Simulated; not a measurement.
A free-standing honeycomb monolayer of BeTe, relaxed with r2SCAN: 5 runs, each a calculation of independent-particle optics. The sheet's in-plane cell has a = 4.023 Å, b = 4.023 Å (γ = 120.0°), and its outermost atoms lie 0.00 Å apart along the normal. Be is surrounded by 3 Te at 2.32 Å; Te is surrounded by 3 Be at 2.32 Å. Computed, not measured; no magnetism was allowed, and whether the structure is a known phase isn't checked.

```yaml
crystal:
  lattice:
    - [4.02293, 0.00000, 0.00000]
    - [-2.01147, 3.48396, 0.00000]
    - [0.00000, 0.00000, 24.60000]
  atoms:
    - { symbol: Be, position: [0.33333, 0.66667, 0.33329] }
    - { symbol: Te, position: [0.66667, 0.33333, 0.33338] }
```
The sheet repeats along a and b alone.

On meshes this coarse, single peaks can be features of the mesh. No local fields, no excitons; the zone sum runs over the cells of the mesh, and ε∞ includes the bands left out of the spectrum. Up to four peaks are listed, those above 15 % of the tallest and inside the complete range; the four can differ from row to row. Rows marked drawn have settings drawn at random (some not listed).

```
functional  k mesh  broadening (eV)    scissors (eV)  range (eV)  settings  direct gap on the mesh before scissors (eV)  ε∞ xx  ε∞ yy  ε∞ zz  complete up to (eV)  tallest peaks of mean ε₂ (eV)
       PBE   6×6×1              0.1             0.00        0–16    chosen                                         3.05   2.01   2.01   1.42                 16.0            3.40 4.40 5.35 6.35
    r2SCAN   6×6×1              0.1             0.00        0–16    chosen                                         3.59   1.87   1.87   1.39                 16.0                 3.90 5.85 6.90
       PBE   6×6×1              0.1  0.88 (to HSE06)        0–16    chosen                                         3.05   1.86   1.86   1.38                 16.0            4.30 5.30 6.20 7.25
       PBE   6×6×1             0.03             0.30        2–30     drawn                                         3.05   1.96   1.96   1.41                 30.0                      3.80 5.60
    r2SCAN   6×6×1             0.03             2.50        0–30     drawn                                         3.59   1.60   1.60   1.30                 30.0                      6.40 8.40
```

A sheet's ε refers to the whole height of the cell: ε − 1 falls as one over that height, zz lacks the depolarisation, and means are over the plane.

No spin-orbit coupling is included; it can move band edges with weight on the heavy atoms by tenths of an eV.

Timing: 5 timed runs behind this (inputs of 2 atoms) needed 15 to 63 s of wall time each (median 34 s), on 2 threads of AMD EPYC 7R13 (Zen 3). Launch command: `dft run input.yaml --threads 2 --pin off --max-ram 20275MiB --backend cpu --events-out ev --progress --plain --runs-dir out`. The hosts were shared with other jobs. The program was a development build.
